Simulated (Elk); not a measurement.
Structural energies of virtual metals along a row

Elk 11.2.3 (with local patches), all-electron APW+lo under PBE, scalar-relativistic bands without spin–orbit coupling, R·Kmax = 7.5, k spacing 0.17 Å⁻¹, smearing 0.05 to 0.08 eV. Each row is a metal of one kind of atom with the nuclear charge Z (fractional values are virtual atoms), in bcc, fcc and hcp (c/a = 1.62) at the volume given, which was set and not relaxed, so trends mix Z with V. N(EF) comes from the interpolated density of states. Spin is left out. Energies are extrapolated to zero smearing and carry up to 10 meV/atom of mesh noise.

```csv
Z,V (Å³/atom),fcc − bcc (meV/atom),hcp − bcc (meV/atom),N(EF) bcc (states/eV),sphere radius (bohr)
38.84,34.29,-64,?,2.24,2.60
41.00,18.13,336,362,1.66,2.57
41.20,18.55,384,418,1.39,2.59
41.74,15.43,?,593,0.48,2.44
42.30,16.23,210,?,0.97,2.48
47.68,21.42,-14,-32,0.24,2.60
48.84,28.15,-13,-7,0.46,2.60
```

Question: What belongs in the row "38.84", column "hcp − bcc (meV/atom)"?

Answer: -86.

Question: What belongs in the row "41.74", column "fcc − bcc (meV/atom)"?

Answer: 563.

Question: What belongs in the row "42.30", column "hcp − bcc (meV/atom)"?

Answer: 264.

Timing: 21 timed runs behind this needed 12 to 36 s of wall time each (median 15 s), on one thread of Arm Neoverse V1 or Arm Neoverse V2. Launch command: `OMP_NUM_THREADS=1 elk`. The hosts were shared, so the times are rough.
